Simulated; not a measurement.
Kick test of a cell of AgAu

The structure comes from a generated guess, relaxed at this level; another structure or a mixture of phases may lie lower.

The calculation used DFT PBE, scalar-relativistic, plane waves, PAW. Plane waves to 420 eV, a k mesh through Γ of 18×18×14 on the computed 2-atom cell and Gaussian smearing (0.10 eV); no spin polarisation.

The cell below (2 atoms, space group P4/mmm (No. 123)) is relaxed within its symmetry.

```yaml
crystal:
  lattice:
    - [2.91800, 0.00000, 0.00000]
    - [0.00000, 2.91800, 0.00000]
    - [0.00000, 0.00000, 4.18952]
  atoms:
    - { symbol: Ag, position: [0.00000, 0.00000, 0.00000] }
    - { symbol: Au, position: [0.50000, 0.50000, 0.50000] }
```

For the test a repeat of it with 4 atoms (edges 2.92, 4.19, 5.84 Å) was strained at random (σ = 1.5 % a component), the atoms were moved at random (σ = 0.15 Å), and all was relaxed again on a coarse 8×6×4 mesh (in the run’s order of axes) with 0.20 eV smearing, with no symmetry imposed.

These runs have no spin–orbit coupling, which can matter for Au.

Question: Is the structure stable against such a distortion?

Answer: It returns, within 1 meV/atom of the unmoved cell on that mesh and with the same symmetry when read at 0.1 Å. No instability shows in this cell; modes of other wave vectors, which need another repeat, aren't tested.

Wall time of the runs, where recorded: PBE single point (4 atoms), 3.9 s; PBE cell relaxation (2 runs, 2 to 4 atoms), 42 to 76 s each. They ran on one thread of Intel Xeon 6975P-C (Granite Rapids). Each time covers all that its run computed. The hosts were shared, so the times are rough. The program was a development build.
